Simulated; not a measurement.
Theory: DFT PBE, scalar-relativistic, plane waves, PAW, and for the lanthanide a 4f-in-core norm-conserving potential. All cells share a 660 eV cutoff and Γ-centred k meshes spaced about 0.3 Å⁻¹ or finer (0.25 for metals, 2π included). No spin polarisation.

Relaxed structures of SrPr2C2, with energies over the first row. Coordination counts C atoms around Pr and Sr (those within 1.25 times the shortest such distance or 1.15 times the sum of covalent radii, 1.27 where that leaves under three; a plus sign parts nearer from farther groups; a slash parts the counts of unlike sites).

```
#   form                   sites  V (Å³/atom)  coordination  ΔE (meV/atom)
1  P-3m1      Sr 1a; Pr 2d; C 2c         25.0  Sr 2, Pr 3+3              0
2   Amm2  Sr 2a; Pr 2b, 2a; C 4c         32.3  Sr 2, Pr 2/4             49
```

A further structure, relaxed alike:

```
Sr Pr C
1.0
    -1.76431    2.98400    5.96178
     1.76431   -2.98400    5.96178
     1.76431    2.98400   -5.96178
Sr Pr C
1 2 2
Direct
  0.00000 0.00000 0.00000
  0.65833 0.15833 0.50000
  0.34167 0.84167 0.50000
  0.61492 0.50000 0.11492
  0.38508 0.50000 0.88508
```

Question: Where does it fall in the ranking, and at what energy?

Answer: It is the lowest, 74 meV/atom below row 1, with space group Immm (No. 71) and 25.1 Å³/atom. Counting C atoms around Pr and Sr, this cell has Sr 4, Pr 4 and row 1 has Sr 2, Pr 3+3. This cell and row 1 both hold C–C pairs. Around Sr lie 4 C at 2.90 Å, 2 Sr at 3.53 Å and 4 Pr at 3.53 Å; around Pr lie 4 C at 2.67 Å, 2 Pr at 3.53 Å and 2 Sr at 3.53 Å; around C lie 1 C at 1.37 Å, 4 Pr at 2.67 Å and 2 Sr at 2.90 Å.

Even the lowest cell shown lies +0.10 eV/atom against the elements' standard structures at this level. Cells relaxed within their symmetry can be saddle points. Some candidate types were left out of the draw beforehand, so a known form may be missing.

The lanthanide is trivalent by construction, without f bands, f moments or other valences. The reference runs of the other elements, and any phases without the lanthanide, used 420 eV, which shifts energies against them by under 10 meV/atom. The lanthanide's reference is the lowest of its hcp, dhcp and fcc cells.

Wall times, where recorded: PBE cell relaxation (3 runs, 5 atoms), 2.3 to 6.8 min each on one thread; PBE phonon run, 13 min on 3 threads. They ran on Intel Xeon Platinum 8488C (Sapphire Rapids). Launch command of the longest: `dft run input.yaml --threads 3 --pin off --max-ram 8448MiB --backend cpu --events-out ev --progress --plain --runs-dir out`. Each time covers all that its run computed. The hosts were shared, so the times are rough. The program was a development build.
